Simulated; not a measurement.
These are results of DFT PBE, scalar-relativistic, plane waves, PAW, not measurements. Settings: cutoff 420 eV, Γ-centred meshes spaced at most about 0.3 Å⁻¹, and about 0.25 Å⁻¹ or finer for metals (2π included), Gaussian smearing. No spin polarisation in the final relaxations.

Temperature and zero-point effects are left out. All come from trial cells, and lower structures may exist.

Question: Order these relaxed structures of PdWSe3 by energy, lowest first, with the energy over the lowest of them.
A.

```cif
data_structure
_symmetry_space_group_name_H-M 'R32:H'
_symmetry_Int_Tables_number 155
_cell_length_a 6.3917
_cell_length_b 6.3917
_cell_length_c 9.4247
_cell_angle_alpha 90.000
_cell_angle_beta 90.000
_cell_angle_gamma 120.000
_cell_volume 333.45
loop_
_atom_site_label
_atom_site_type_symbol
_atom_site_symmetry_multiplicity
_atom_site_Wyckoff_symbol
_atom_site_fract_x
_atom_site_fract_y
_atom_site_fract_z
_atom_site_occupancy
Pd1 Pd 3 a 0.00000 0.00000 0.00000 1
W1 W 3 b 0.33333 0.66667 0.16667 1
Se1 Se 9 d 0.00000 0.61926 0.00000 1
```

B.

```cif
data_structure
_symmetry_space_group_name_H-M 'Pm-3m'
_symmetry_Int_Tables_number 221
_cell_length_a 4.9137
_cell_length_b 4.9137
_cell_length_c 4.9137
_cell_angle_alpha 90.000
_cell_angle_beta 90.000
_cell_angle_gamma 90.000
_cell_volume 118.64
loop_
_atom_site_label
_atom_site_type_symbol
_atom_site_symmetry_multiplicity
_atom_site_Wyckoff_symbol
_atom_site_fract_x
_atom_site_fract_y
_atom_site_fract_z
_atom_site_occupancy
Pd1 Pd 1 a 0.00000 0.00000 0.00000 1
W1 W 1 b 0.50000 0.50000 0.50000 1
Se1 Se 3 c 0.50000 0.00000 0.50000 1
```

C.

```cif
data_structure
_symmetry_space_group_name_H-M 'P-6m2'
_symmetry_Int_Tables_number 187
_cell_length_a 4.8055
_cell_length_b 4.8055
_cell_length_c 5.0271
_cell_angle_alpha 90.000
_cell_angle_beta 90.000
_cell_angle_gamma 120.000
_cell_volume 100.54
loop_
_atom_site_label
_atom_site_type_symbol
_atom_site_symmetry_multiplicity
_atom_site_Wyckoff_symbol
_atom_site_fract_x
_atom_site_fract_y
_atom_site_fract_z
_atom_site_occupancy
Pd1 Pd 1 b 0.00000 0.00000 0.50000 1
W1 W 1 d 0.33333 0.66667 0.50000 1
Se1 Se 1 c 0.33333 0.66667 0.00000 1
Se2 Se 1 f 0.66667 0.33333 0.50000 1
Se3 Se 1 a 0.00000 0.00000 0.00000 1
```

Answer: A (0 meV/atom), C (149 meV/atom), B (328 meV/atom). Forms: A R32; C P-6m2; B cubic perovskite type, Pm-3m. Counting Se atoms around Pd and W (those within 1.25 times the shortest such distance or 1.15 times the sum of covalent radii, 1.27 where that leaves under three; a plus sign parts nearer from farther groups; the shortest distance is added where it exceeds 1.18 times the sum of covalent radii): A has Pd 3, W 6; C has Pd 2+3, W 2+3; B has Pd 12 from 3.5 Å, W 6. Even the lowest lies +0.20 eV/atom against the elements.

Spin–orbit coupling, which can matter for W, is left out. A magnetic state wasn't ruled out in cells without spin, among them R32. Cells relaxed within their symmetry can be saddle points. Some types were kept out of the candidates beforehand, so the set may lack a known form.

Run times: 3 of the runs behind this (PBE cell relaxation; inputs of 5 atoms) needed 45 s to 5.8 min of wall time each, on one thread of Arm Neoverse V1. Launch command: `dft run input.yaml --threads 1 --pin off --max-ram 2560MiB --backend cpu --events-out ev --progress --plain --runs-dir out`. The hosts were shared, and the program was a development build.
